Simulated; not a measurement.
All numbers below come from DFT PBE, scalar-relativistic, plane waves, PAW. Settings: cutoff 420 eV, Γ-centred meshes spaced at most about 0.3 Å⁻¹, and about 0.25 Å⁻¹ or finer for metals (2π included), Gaussian smearing. No spin polarisation.

Temperature and zero-point effects are left out.

Compare these two cells of Ta₂Al₅, each relaxed at this level.

A.

```xyz
7
Lattice="4.7517 -1.9185 0.0000 4.7517 1.9185 0.0000 -0.6967 0.0000 6.2431" Properties=species:S:1:pos:R:3 pbc="T T T"
Ta    3.9357    0.0000    1.7556
Ta    4.8711    0.0000    4.4875
Al    7.7188    0.0000    3.5912
Al    6.7266    0.0000    0.9032
Al    1.0879    0.0000    2.6519
Al    2.0801    0.0000    5.3399
Al    0.0000    0.0000    0.0000
```

B.

```xyz
7
Lattice="3.5943 -5.9014 0.0000 3.5943 5.9014 0.0000 0.0000 0.0000 2.8602" Properties=species:S:1:pos:R:3 pbc="T T T"
Ta    3.5943   -2.4922    1.4301
Ta    3.5943    2.4922    1.4301
Al    1.3365   -1.3868    0.0000
Al    5.8521    1.3868    0.0000
Al    5.8521   -1.3868    0.0000
Al    1.3365    1.3868    0.0000
Al    3.5943    0.0000    0.0000
```

Question: Which form is favoured at zero pressure, and by what margin per atom?

Answer: A is lower, by 80 meV/atom. A has Ta and Al ordered on fcc sites, space group C2/m (No. 12), 16.3 Å³/atom and no gap on its mesh; B has space group Cmmm (No. 65), 17.3 Å³/atom and no gap. Counting all near atoms (those within 1.25 times the shortest distance at each site; a plus sign parts nearer from farther groups; a slash parts the counts of unlike sites), A has Ta 12, Al 12 and B has Ta 12, Al 10/9+1. The denser one is the lower, and pressure would at first widen the difference. In A, Ta is surrounded by 11 Al at 2.73–2.99 Å and 1 Ta at 2.89 Å; around Al on a site of symmetry m lie 7 Al at 2.74–3.02 Å and 5 Ta at 2.83–2.99 Å; Al on a second site of symmetry m is surrounded by 8 Al at 2.74–2.92 Å and 4 Ta at 2.87–2.92 Å; 1 more site not described. In B, Ta has 10 Al at 2.81–2.89 Å, 2 Ta at 2.86 Å and 2 Ta at 3.71 Å; Al on a site of symmetry m is surrounded by 5 Al at 2.65–2.86 Å, 4 Ta at 2.81–2.89 Å and 1 Al at 3.26 Å; Al on a site of symmetry mmm has 4 Al at 2.65 Å, 2 Al at 2.86 Å and 4 Ta at 2.87 Å. Both come from invented guesses.

Spin–orbit coupling, which can matter for Ta, is left out. Cells relaxed within their symmetry can be saddle points.
